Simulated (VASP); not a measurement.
# SnGe in VASP: one cell, several levels of theory

What does VASP give for SnGe (zincblende), the cell held fixed? Runs: PBE, r2SCAN, LDA, PBEsol, PBE+SOC. This is a trial cell built on a prototype, not taken from a measured structure, and it needn't be the compound's ground state.

Code: VASP 6.6.1. PAW datasets, plane waves. No spin polarisation. The prototype was imposed, so other structures may be more stable.

## (1) The cell

The cell comes from an earlier relaxation with r2SCAN in another program.

It is cubic, F-43m (No. 216); a = 6.131 Å in the conventional setting, 28.81 Å³ an atom. Sn has 4 Ge at 2.65 Å; Ge has 4 Sn at 2.65 Å.

As a file:

```cif
data_structure
_symmetry_space_group_name_H-M 'F-43m'
_symmetry_Int_Tables_number 216
_cell_length_a 6.1312
_cell_length_b 6.1312
_cell_length_c 6.1312
_cell_angle_alpha 90.000
_cell_angle_beta 90.000
_cell_angle_gamma 90.000
_cell_volume 230.48
loop_
_atom_site_label
_atom_site_type_symbol
_atom_site_symmetry_multiplicity
_atom_site_Wyckoff_symbol
_atom_site_fract_x
_atom_site_fract_y
_atom_site_fract_z
_atom_site_occupancy
Sn1 Sn 4 a 0.00000 0.00000 0.00000 1
Ge1 Ge 4 d 0.25000 0.25000 0.75000 1
```

## (2) PBE

The input, INCAR:

```
ENCUT = 520.000000
SIGMA = 0.020000
EDIFF = 1.00e-07
GGA = PE
PREC = Accurate
IBRION = -1
ISIF = 2
ISMEAR = -1
NBANDS = 21
NELM = 120
NSW = 0
LASPH = .TRUE.
LCHARG = .FALSE.
LWAVE = .FALSE.
LREAL = .FALSE.
```

The input, KPOINTS:

```
KPOINTS created by Atomic Simulation Environment
0
Gamma
8 8 8
0 0 0
```

The input, KPOINTS_OPT:

```
special points
6
Reciprocal
0.0000000000 0.0000000000 0.0000000000 1
0.5000000000 0.0000000000 0.5000000000 1
0.5000000000 0.2500000000 0.7500000000 1
0.3750000000 0.3750000000 0.7500000000 1
0.5000000000 0.5000000000 0.5000000000 1
0.6250000000 0.2500000000 0.6250000000 1
```

The input, POSCAR:

```
Sn Ge
 1.0000000000000000
     0.0000000000000000    3.0655891980195684    3.0655891980195684
     3.0655891980195684    0.0000000000000000    3.0655891980195684
     3.0655891980195684    3.0655891980195684    0.0000000000000000
 Sn  Ge
   1   1
Cartesian
  0.0000000000000000 -0.0000000000000000 -0.0000000000000000
  1.5327945990097842  1.5327945990097842  1.5327945990097842
```

Potentials: the recommended PBE PAW datasets, 28 valence electrons in the neutral cell.

The run is started by

```
$ mpirun -np 1 vasp_std
```

Printed to the terminal (iteration lines stand in OSZICAR):

```text
POSCAR found type information on POSCAR SnGe
 POSCAR found :  2 types and       2 ions
 LDA part: xc-table for (Slater+PW92), standard interpolation
 POSCAR, INCAR and KPOINTS ok, starting setup
 FFT: planning ... GRIDC
 FFT: planning ... GRID_SOFT
 FFT: planning ... GRID
 WAVECAR not read
 entering main loop
 Start KPOINTS_OPT (optional k-point list driver)
k-point batch [1-6\6]
```

OSZICAR:

```text
N       E                     dE             d eps       ncg     rms          rms(c)
DAV:   1     0.215677513464E+03    0.21568E+03   -0.14433E+04  1324   0.279E+03
DAV:   2     0.240354238318E+02   -0.19164E+03   -0.18660E+03  1228   0.579E+02
DAV:   3    -0.711206288486E+01   -0.31147E+02   -0.30965E+02  1403   0.157E+02
DAV:   4    -0.835888946867E+01   -0.12468E+01   -0.12463E+01  1393   0.350E+01
DAV:   5    -0.839503516266E+01   -0.36146E-01   -0.36145E-01  1696   0.604E+00    0.322E+00
DAV:   6    -0.830768258428E+01    0.87353E-01   -0.96729E-02  1655   0.332E+00    0.187E+00
DAV:   7    -0.828175980001E+01    0.25923E-01   -0.73455E-02  1363   0.232E+00    0.335E-01
DAV:   8    -0.828290317317E+01   -0.11434E-02   -0.99839E-03  1406   0.138E+00    0.909E-02
DAV:   9    -0.828348320392E+01   -0.58003E-03   -0.11592E-03  1343   0.335E-01    0.434E-02
DAV:  10    -0.828357871112E+01   -0.95507E-04   -0.14807E-04  1452   0.131E-01    0.102E-02
DAV:  11    -0.828358777410E+01   -0.90630E-05   -0.28944E-05  1358   0.891E-02    0.403E-03
DAV:  12    -0.828358887542E+01   -0.11013E-05   -0.23154E-06  1532   0.138E-02    0.148E-03
DAV:  13    -0.828358935772E+01   -0.48230E-06   -0.64503E-07  1153   0.735E-03    0.496E-04
DAV:  14    -0.828358932830E+01    0.29419E-07   -0.31641E-08   884   0.237E-03
   1 F= -.82835893E+01 E0= -.82834499E+01  d E =-.278832E-03
       N       E                     dE             ncg
DAV:   1     0.195163004580E+03   -0.54870E+04      282
DAV:   2    -0.987539673040E+03   -0.11827E+04      252
DAV:   3    -0.118951954391E+04   -0.20198E+03      287
DAV:   4    -0.119837109276E+04   -0.88515E+01      312
DAV:   5    -0.119861689160E+04   -0.24580E+00      343
DAV:   6    -0.119862422431E+04   -0.73327E-02      315
DAV:   7    -0.119862479974E+04   -0.57543E-03      375
DAV:   8    -0.119862480265E+04   -0.29062E-05      315
DAV:   9    -0.119862480269E+04   -0.46573E-07      212
```

The lines after F= are the extra pass for the points of KPOINTS_OPT, at fixed density; their E is not a total energy.

From OUTCAR:

```text
k-points           NKPTS =     29   k-points in BZ     NKDIM =     29   number of bands    NBANDS=     21

   NELECT =      28.0000    total number of electrons

   dimension x,y,z NGX =    32 NGY =   32 NGZ =   32
   dimension x,y,z NGXF=    64 NGYF=   64 NGZF=   64

  energy-cutoff  :      520.00
  volume of cell :       57.62
      direct lattice vectors                 reciprocal lattice vectors
     0.000000000  3.065589198  3.065589198    -0.163100783  0.163100783  0.163100783
     3.065589198  0.000000000  3.065589198     0.163100783 -0.163100783  0.163100783
     3.065589198  3.065589198  0.000000000     0.163100783  0.163100783 -0.163100783

 k-points in reciprocal lattice and weights: KPOINTS created by Atomic Simulation Env
   0.00000000  0.00000000  0.00000000       0.002
   0.12500000  0.00000000  0.00000000       0.016
   0.25000000  0.00000000  0.00000000       0.016
   0.37500000  0.00000000  0.00000000       0.016
   0.50000000  0.00000000  0.00000000       0.008
   0.12500000  0.12500000  0.00000000       0.012
   0.25000000  0.12500000  0.00000000       0.047
   0.37500000  0.12500000  0.00000000       0.047
[... 21 more k-points ...]

 E-fermi :   5.2053

 k-point     1 :       0.0000    0.0000    0.0000
  band No.  band energies     occupation
      1     -19.3313      2.00000
      2     -19.3313      2.00000
      3     -19.3313      2.00000
      4     -19.3135      2.00000
      5     -19.3135      2.00000
      6     -16.3161      2.00000
      7     -16.3161      2.00000
      8     -16.3161      2.00000
      9     -16.2749      2.00000
     10     -16.2749      2.00000
     11      -6.2250      2.00000
     12       4.4905      2.00000
     13       5.2638      0.10166
     14       5.2638      0.10164
     15       5.2638      0.10164
     16       7.6380      0.00000
     17       7.6380      0.00000
     18       7.6380      0.00000
     19      10.9947      0.00000
     20      13.8725      0.00000
     21      13.8725      0.00000

 k-point     2 :       0.1250    0.0000    0.0000
  band No.  band energies     occupation
      1     -19.3315      2.00000
      2     -19.3315      2.00000
      3     -19.3312      2.00000
      4     -19.3131      2.00000
      5     -19.3131      2.00000
      6     -16.3170      2.00000
      7     -16.3143      2.00000
      8     -16.3143      2.00000
      9     -16.2752      2.00000
     10     -16.2752      2.00000
     11      -6.0618      2.00000
     12       2.8861      2.00000
     13       4.9765      1.99998
     14       4.9765      1.99998
     15       5.8398      0.00000
     16       8.0167      0.00000
     17       8.0167      0.00000
     18       8.2882      0.00000
     19      11.8174      0.00000
     20      12.9921      0.00000
     21      12.9921      0.00000

 k-point     3 :       0.2500    0.0000    0.0000
  band No.  band energies     occupation
      1     -19.3318      2.00000
      2     -19.3318      2.00000
      3     -19.3309      2.00000
      4     -19.3122      2.00000
      5     -19.3122      2.00000
      6     -16.3192      2.00000
      7     -16.3100      2.00000
      8     -16.3100      2.00000
      9     -16.2753      2.00000
     10     -16.2753      2.00000
     11      -5.5911      2.00000
     12       0.9058      2.00000
     13       4.4938      2.00000
     14       4.4938      2.00000
     15       5.6056      0.00000
     16       8.5741      0.00000
     17       8.5742      0.00000
     18       9.9698      0.00000
     19      12.3215      0.00000
     20      12.7548      0.00000
     21      12.7548      0.00000

 k-point     4 :       0.3750    0.0000    0.0000
  band No.  band energies     occupation
      1     -19.3320      2.00000
      2     -19.3320      2.00000
      3     -19.3307      2.00000
      4     -19.3115      2.00000
      5     -19.3115      2.00000
      6     -16.3213      2.00000
      7     -16.3065      2.00000
      8     -16.3065      2.00000
      9     -16.2748      2.00000
     10     -16.2748      2.00000
     11      -4.9142      2.00000
     12      -0.7473      2.00000
     13       4.1450      2.00000
     14       4.1450      2.00000
     15       5.3157      0.00799
     16       8.7422      0.00000
     17       8.7422      0.00000
     18      11.4230      0.00000
     19      12.4666      0.00000
     20      13.6898      0.00000
     21      13.6898      0.00000

[... the tables of k-points 5 to 29 left out ...]

  Total        0.7281311      0.7281311      0.7281311      0.0000000      0.0000000     -0.0000000
  in kB       20.2464221     20.2464221     20.2464221      0.0000000      0.0000000     -0.0000000
  external PRESSURE =      20.2464221 kB  Pullay stress =       0.0000000 kB

 POSITION                                       TOTAL-FORCE (eV/Angst)
 -----------------------------------------------------------------------------------
      0.00000      0.00000      0.00000         0.000000      0.000000      0.000000
      1.53279      1.53279      1.53279        -0.000000     -0.000000     -0.000000
 -----------------------------------------------------------------------------------
    total drift:                               -0.000001     -0.000001     -0.000001

  FREE ENERGIE OF THE ION-ELECTRON SYSTEM (eV)
  ---------------------------------------------------
  free  energy   TOTEN  =        -8.2835893283 eV

  energy  without entropy=       -8.2833104968  energy(sigma->0) =       -8.28344991
```

It took 13 s on 1 MPI rank of Intel Xeon 6975P-C, shared host; peak memory 0.2 GiB.

The levels at the points of KPOINTS_OPT are read from vasprun.xml.

Levels at the named points, in eV from the top of band v (v: the last filled band by count, c: the next):

```
point    v−1      v      c   c+1
    Γ   0.00   0.00   0.00  2.37
    X  -2.68  -2.68   0.59  1.00
    W  -3.37  -3.32   3.66  3.70
    K  -3.71  -2.30   1.11  3.59
    L  -1.24  -1.24  -0.05  3.47
    U  -3.71  -2.30   1.11  3.59
```

At the PBE level the bands overlap by 0.05 eV: a metal or semimetal. The pressure is 2.02 GPa; the forces vanish within 0.01 eV/Å.

## (3) r2SCAN

The input, INCAR:

```
ENCUT = 520.000000
SIGMA = 0.020000
EDIFF = 1.00e-07
ALGO = Normal
METAGGA = R2SCAN
PREC = Accurate
IBRION = -1
ISIF = 2
ISMEAR = -1
NBANDS = 21
NELM = 120
NSW = 0
LASPH = .TRUE.
LCHARG = .TRUE.
LELF = .TRUE.
LWAVE = .FALSE.
LREAL = .FALSE.
```

KPOINTS is that of step 2.

KPOINTS_OPT is that of step 2.

POSCAR is that of step 2.

The run is started by

```
$ mpirun -np 1 vasp_std
```

Standard output, without the iteration lines:

```text
POSCAR found type information on POSCAR SnGe
 POSCAR found :  2 types and       2 ions
 -----------------------------------------------------------------------------
|                                                                             |
|                                                                             |
|     You enforced a specific xc type in the INCAR file but a different       |
|     I HOPE YOU KNOW WHAT YOU ARE DOING!                                     |
|                                                                             |
 -----------------------------------------------------------------------------

 LDA part: xc-table for (None), standard interpolation
 POSCAR, INCAR and KPOINTS ok, starting setup
 FFT: planning ... GRIDC
 FFT: planning ... GRID_SOFT
 FFT: planning ... GRID
 WAVECAR not read
 entering main loop
 Start KPOINTS_OPT (optional k-point list driver)
k-point batch [1-6\6]
```

OSZICAR:

```text
N       E                     dE             d eps       ncg     rms          rms(c)
DAV:   1     0.187626731520E+03    0.18763E+03   -0.14748E+04  1324   0.285E+03
DAV:   2    -0.859199548165E+01   -0.19622E+03   -0.19107E+03  1228   0.593E+02
DAV:   3    -0.407102251131E+02   -0.32118E+02   -0.31929E+02  1388   0.161E+02
DAV:   4    -0.420118158667E+02   -0.13016E+01   -0.13009E+01  1398   0.361E+01
DAV:   5    -0.420514824409E+02   -0.39667E-01   -0.39666E-01  1746   0.632E+00    0.424E+00
DAV:   6    -0.385621860458E+02    0.34893E+01   -0.76405E-01  1348   0.136E+01    0.223E+00
DAV:   7    -0.385482136267E+02    0.13972E-01   -0.10324E-01  1381   0.305E+00    0.758E-01
DAV:   8    -0.385498056377E+02   -0.15920E-02   -0.11604E-02  1551   0.129E+00    0.182E-01
DAV:   9    -0.385502542915E+02   -0.44865E-03   -0.22748E-03  1642   0.816E-01    0.620E-02
DAV:  10    -0.385503745913E+02   -0.12030E-03   -0.27181E-04  1293   0.220E-01    0.146E-02
DAV:  11    -0.385503823044E+02   -0.77131E-05   -0.18249E-05  1541   0.452E-02    0.641E-03
DAV:  12    -0.385503825479E+02   -0.24352E-06   -0.56052E-06  1622   0.291E-02    0.356E-03
DAV:  13    -0.385503816925E+02    0.85545E-06   -0.12718E-06  1587   0.181E-02    0.589E-04
DAV:  14    -0.385503815858E+02    0.10665E-06   -0.72409E-08   774   0.402E-03    0.462E-04
DAV:  15    -0.385503816759E+02   -0.90083E-07   -0.47622E-08   689   0.393E-03
   1 F= -.38550382E+02 E0= -.38550307E+02  d E =-.149711E-03
       N       E                     dE             ncg
DAV:   1     0.124826795026E+03   -0.55573E+04      282
DAV:   2    -0.109516846890E+04   -0.12200E+04      252
DAV:   3    -0.130269277124E+04   -0.20752E+03      287
DAV:   4    -0.131179749842E+04   -0.91047E+01      307
DAV:   5    -0.131206512542E+04   -0.26763E+00      361
DAV:   6    -0.131207197596E+04   -0.68505E-02      323
DAV:   7    -0.131207247540E+04   -0.49944E-03      375
DAV:   8    -0.131207247843E+04   -0.30302E-05      315
DAV:   9    -0.131207247849E+04   -0.62549E-07      230
```

OUTCAR, selected sections:

```text
k-points           NKPTS =     29   k-points in BZ     NKDIM =     29   number of bands    NBANDS=     21

   NELECT =      28.0000    total number of electrons

   dimension x,y,z NGX =    32 NGY =   32 NGZ =   32
   dimension x,y,z NGXF=    64 NGYF=   64 NGZF=   64

  energy-cutoff  :      520.00
  volume of cell :       57.62
      direct lattice vectors                 reciprocal lattice vectors
     0.000000000  3.065589198  3.065589198    -0.163100783  0.163100783  0.163100783
     3.065589198  0.000000000  3.065589198     0.163100783 -0.163100783  0.163100783
     3.065589198  3.065589198  0.000000000     0.163100783  0.163100783 -0.163100783

 k-points in reciprocal lattice and weights: KPOINTS created by Atomic Simulation Env
   0.00000000  0.00000000  0.00000000       0.002
   0.12500000  0.00000000  0.00000000       0.016
   0.25000000  0.00000000  0.00000000       0.016
   0.37500000  0.00000000  0.00000000       0.016
   0.50000000  0.00000000  0.00000000       0.008
   0.12500000  0.12500000  0.00000000       0.012
   0.25000000  0.12500000  0.00000000       0.047
   0.37500000  0.12500000  0.00000000       0.047
[... 21 more k-points ...]

 E-fermi :   5.1089

 k-point     1 :       0.0000    0.0000    0.0000
  band No.  band energies     occupation
      1     -20.1488      2.00000
      2     -20.1488      2.00000
      3     -20.1488      2.00000
      4     -20.1277      2.00000
      5     -20.1277      2.00000
      6     -17.1208      2.00000
      7     -17.1208      2.00000
      8     -17.1208      2.00000
      9     -17.0685      2.00000
     10     -17.0685      2.00000
     11      -6.8697      2.00000
     12       4.6702      2.00000
     13       5.0950      1.33397
     14       5.0951      1.33238
     15       5.0951      1.33237
     16       7.6409      0.00000
     17       7.6410      0.00000
     18       7.6410      0.00000
     19      11.3671      0.00000
     20      14.1275      0.00000
     21      14.1275      0.00000

 k-point     2 :       0.1250    0.0000    0.0000
  band No.  band energies     occupation
      1     -20.1490      2.00000
      2     -20.1490      2.00000
      3     -20.1487      2.00000
      4     -20.1272      2.00000
      5     -20.1272      2.00000
      6     -17.1218      2.00000
      7     -17.1187      2.00000
      8     -17.1187      2.00000
      9     -17.0689      2.00000
     10     -17.0689      2.00000
     11      -6.6979      2.00000
     12       2.7750      2.00000
     13       4.7941      2.00000
     14       4.7942      2.00000
     15       5.9001      0.00000
     16       8.0388      0.00000
     17       8.0388      0.00000
     18       8.3772      0.00000
     19      12.1866      0.00000
     20      13.2616      0.00000
     21      13.2616      0.00000

 k-point     3 :       0.2500    0.0000    0.0000
  band No.  band energies     occupation
      1     -20.1494      2.00000
      2     -20.1493      2.00000
      3     -20.1484      2.00000
      4     -20.1263      2.00000
      5     -20.1263      2.00000
      6     -17.1241      2.00000
      7     -17.1138      2.00000
      8     -17.1138      2.00000
      9     -17.0692      2.00000
     10     -17.0692      2.00000
     11      -6.2024      2.00000
     12       0.6554      2.00000
     13       4.2856      2.00000
     14       4.2856      2.00000
     15       5.6807      0.00000
     16       8.6296      0.00000
     17       8.6296      0.00000
     18      10.1942      0.00000
     19      12.6647      0.00000
     20      13.0224      0.00000
     21      13.0224      0.00000

 k-point     4 :       0.3750    0.0000    0.0000
  band No.  band energies     occupation
      1     -20.1496      2.00000
      2     -20.1496      2.00000
      3     -20.1482      2.00000
      4     -20.1254      2.00000
      5     -20.1254      2.00000
      6     -17.1264      2.00000
      7     -17.1096      2.00000
      8     -17.1095      2.00000
      9     -17.0689      2.00000
     10     -17.0689      2.00000
     11      -5.4896      2.00000
     12      -1.0963      2.00000
     13       3.9167      2.00000
     14       3.9168      2.00000
     15       5.3912      0.00000
     16       8.8130      0.00000
     17       8.8131      0.00000
     18      11.6875      0.00000
     19      12.8445      0.00000
     20      14.0125      0.00000
     21      14.0125      0.00000

[... the tables of k-points 5 to 29 left out ...]

  Total       -0.0272092     -0.0272092     -0.0272092     -0.0000000      0.0000000     -0.0000000
  in kB       -0.7565796     -0.7565796     -0.7565796     -0.0000000      0.0000000     -0.0000000
  external PRESSURE =      -0.7565796 kB  Pullay stress =       0.0000000 kB

 POSITION                                       TOTAL-FORCE (eV/Angst)
 -----------------------------------------------------------------------------------
      0.00000      0.00000      0.00000        -0.000000     -0.000000     -0.000000
      1.53279      1.53279      1.53279         0.000000      0.000000      0.000000
 -----------------------------------------------------------------------------------
    total drift:                                0.000021      0.000021      0.000021

  FREE ENERGIE OF THE ION-ELECTRON SYSTEM (eV)
  ---------------------------------------------------
  free  energy   TOTEN  =       -38.5503816759 eV

  energy  without entropy=      -38.5502319648  energy(sigma->0) =      -38.55030682
```

It took 44 s on 1 MPI rank of Intel Xeon 6975P-C, shared host; peak memory 0.21 GiB.

The levels at the points of KPOINTS_OPT are read from vasprun.xml.

Band energies at the special points (eV, zero at the top of v, the last band that the electrons fill by count):

```
point    v−1      v     c   c+1
    Γ   0.00   0.00  0.00  2.55
    X  -2.82  -2.82  0.79  1.21
    W  -3.50  -3.46  3.99  4.05
    K  -3.86  -2.41  1.32  3.89
    L  -1.31  -1.31  0.19  3.71
    U  -3.86  -2.41  1.32  3.89
```

With r2SCAN the filled and empty bands touch: the gap is zero within 0.02 eV. Pressure: -0.08 GPa; the forces vanish within 0.01 eV/Å.

Axes a, b and c in the maps are those of this run's conventional cell (a, b, c = 6.131, 6.131, 6.131 Å).

Density in a lattice plane of the grid's cell (edges 6.13 and 6.13 Å, at 0.000 of the third edge), which holds Sn.

Ten even steps from ' ' (0.01 e/Å³) to '@' (12.45 e/Å³):
```
##++::                                      ::++
::::..                                      ..::
                                                
                                                
                                                
                                                
                                                
                    ..::::::..                  
                    ::++##++::                  
                  ..==##@@##==..                
                    ::++##++::                  
                    ..::::::..                  
                                                
                                                
                                                
                                                
                                                
::::..                                      ..::
##++::                                      ::++
@@##==..                                  ..==##
```
Columns run along the first of these edges and rows up along the second, over one cell in 24 and 20 even steps from the bottom left corner. Atoms in the plane (fractional): Sn at (0.00, 0.00), Sn at (0.50, 0.50).

ELF in the same plane.

Values, 12 rows by 12 columns:
```
0.14 0.33 0.39 0.38 0.13 0.03 0.02 0.03 0.13 0.38 0.39 0.33
0.38 0.39 0.50 0.41 0.23 0.13 0.09 0.13 0.23 0.41 0.50 0.39
0.33 0.38 0.41 0.40 0.41 0.38 0.33 0.38 0.41 0.40 0.41 0.38
0.09 0.13 0.23 0.41 0.50 0.39 0.38 0.39 0.50 0.41 0.23 0.13
0.02 0.03 0.13 0.38 0.39 0.33 0.14 0.33 0.39 0.38 0.13 0.03
0.01 0.02 0.09 0.33 0.38 0.14 0.41 0.14 0.38 0.33 0.09 0.02
0.02 0.03 0.13 0.38 0.39 0.33 0.14 0.33 0.39 0.38 0.13 0.03
0.09 0.13 0.23 0.41 0.50 0.39 0.38 0.39 0.50 0.41 0.23 0.13
0.33 0.38 0.41 0.40 0.41 0.38 0.33 0.38 0.41 0.40 0.41 0.38
0.38 0.39 0.50 0.41 0.23 0.13 0.09 0.13 0.23 0.41 0.50 0.39
0.14 0.33 0.39 0.38 0.13 0.03 0.02 0.03 0.13 0.38 0.39 0.33
0.41 0.14 0.38 0.33 0.09 0.02 0.01 0.02 0.09 0.33 0.38 0.14
```
Columns run along the first of these edges and rows up along the second, over one cell in 12 and 12 even steps from the bottom left corner. Atoms in the plane (fractional): Sn at (0.00, 0.00), Sn at (0.50, 0.50).

Both are smooth fields of the valence electrons: close to the nuclei they are not physical.

Outside the cores ELF peaks at 0.74 on the Ge–Sn line, 1.2 Å from Ge.

(Part 1 of 3 ends here.)
